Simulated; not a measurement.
**BeH2 (P6_3/mmc) at 2 levels of theory**

One geometry, relaxed with PBE; plane waves with PAW potentials, scalar-relativistic. No spin polarisation. Gaps are the least over mesh and band path; pressure is positive in compression.

```cif
data_structure
_symmetry_space_group_name_H-M 'P6_3/mmc'
_symmetry_Int_Tables_number 194
_cell_length_a 4.6006
_cell_length_b 4.6006
_cell_length_c 7.5274
_cell_angle_alpha 90.000
_cell_angle_beta 90.000
_cell_angle_gamma 120.000
_cell_volume 137.98
loop_
_atom_site_label
_atom_site_type_symbol
_atom_site_symmetry_multiplicity
_atom_site_Wyckoff_symbol
_atom_site_fract_x
_atom_site_fract_y
_atom_site_fract_z
_atom_site_occupancy
Be1 Be 4 f 0.33333 0.66667 0.43741 1
H1 H 6 g 0.00000 0.50000 0.50000 1
H2 H 2 c 0.33333 0.66667 0.25000 1
```

| level | cutoff (eV) | k mesh | gap (eV) | pressure (GPa) |
| --- | --- | --- | --- | --- |
| PBE | 420 | 6×6×4 | 6.54 | 0.0 |

**Question.** What comes out on the same cell with PBEsol?

**Answer.**
```tsv
level	cutoff (eV)	k mesh	gap (eV)	pressure (GPa)
PBEsol	420	6×6×4	6.36	-0.2
```

Another cell of BeH2 relaxed alike, in Cc, lies 51 meV/atom lower, so this cell isn't the stable form at this level.

The cell was found from a structure generator's guess, not taken from experiment.

Wall-clock times with 12 atoms in the input, where recorded: PBE cell relaxation (2 runs), 6.3 to 24 s each; PBE single point, 25 s; PBEsol single point, 25 s. They ran on one thread of Arm Neoverse V2. The times give a sense of scale, and aren't a controlled comparison. The hosts were shared with other jobs. The program was a development build.
